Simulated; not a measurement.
# 63Cu NMR of the central transition in Cu8SiSe6

Cell: a COD entry whose atoms were relaxed with PBE, the cell held.

Space group Pmn2_1 (No. 31); a = 7.2835, b = 7.2185, c = 10.2281 Å.

```csv
site,Wyckoff,site symmetry,x,y,z
Si,2a,m..,0.0000,0.2514,0.5082
Cu3,4b,1,0.1920,0.1583,0.1577
Cu7,4b,1,0.2147,0.1060,0.8426
Cu11,2a,m..,0.0000,0.7313,0.4643
Cu13,4b,1,0.1879,0.5152,0.2483
Cu17,2a,m..,0.0000,0.5902,0.0349
Se19,2a,m..,0.0000,0.5039,0.6380
Se21,2a,m..,0.0000,0.7963,0.2317
Se23,4b,1,0.2382,0.7523,0.8879
Se27,2a,m..,0.0000,0.9950,0.6387
Se29,2a,m..,0.0000,0.2639,0.9862
```

One atom of each set is listed.

Computed with an electronic-structure code: DFT, r2SCAN, plane waves and PAW, scalar-relativistic, 500 eV cutoff, Γ-centred 4×4×3 k-points, Fermi–Dirac smearing 0.01 eV.

63Cu has I = 3/2 and Q = -220.0 mb (Pyykkö 2018); at 9.4 T its Larmor frequency is ν₀ = 106.2 MHz. Only the quadrupole interaction is simulated: positions count from each site's isotropic chemical shift, and shift anisotropy, dipolar and J coupling are left out.

Simulated pattern of one Cu site (static powder, Gaussian broadening 40 kHz):

| offset (kHz) | height |
| --- | --- |
| -845.6 | 0 |
| -803.2 | 3 |
| -760.9 | 28 |
| -718.5 | 41 |
| -676.2 | 42 |
| -633.8 | 44 |
| -591.5 | 46 |
| -549.1 | 48 |
| -506.8 | 51 |
| -464.4 | 54 |
| -422.1 | 58 |
| -379.8 | 64 |
| -337.4 | 71 |
| -295.1 | 87 |
| -252.7 | 100 |
| -210.4 | 82 |
| -168.0 | 73 |
| -125.7 | 69 |
| -83.3 | 67 |
| -41.0 | 67 |
| 1.4 | 67 |
| 43.7 | 59 |
| 86.0 | 59 |
| 128.4 | 70 |
| 170.7 | 97 |
| 213.1 | 85 |
| 255.4 | 50 |
| 297.8 | 43 |
| 340.1 | 39 |
| 382.5 | 26 |
| 424.8 | 3 |
| 467.2 | 0 |

Q: Which |C_Q| and η does the pattern imply?

A: The pattern spans 1168 kHz before broadening and its centre of gravity is at -168 kHz, which fixes P_Q; the places of the horns and steps fix η. That gives P_Q = 26.7 MHz, |C_Q| = 25.7 MHz and η = 0.49, the values that the calculation gives site Cu3 (3 Se at 2.37–2.51 Å; also 5 Cu at 2.74–3.25 Å, 2 Se at 3.06–3.32 Å). The other sites have |C_Q| = 12.6, 21.1, 22.5, 12.6 MHz. The sign of C_Q can't be read from the pattern.

At Cu3 V_zz stands upright on the plane through its three neighbours (within 2°).

The largest force is 0.3 eV/Å, so the atoms aren't at the calculated equilibrium and relaxing them would move these values. Semilocal functionals underestimate gradients at Cu(I) with two or three neighbours, in Cu₂O by a fifth to nearly a half.

Hardware: 4 threads of Arm Neoverse N1 (aarch64; 36 cores open to the job, memory cap 8.0 GiB, no GPU), a shared host with a load of 0.9 a core. Wall time 12 min, CPU time 48 min, peak memory 5.8 GiB.
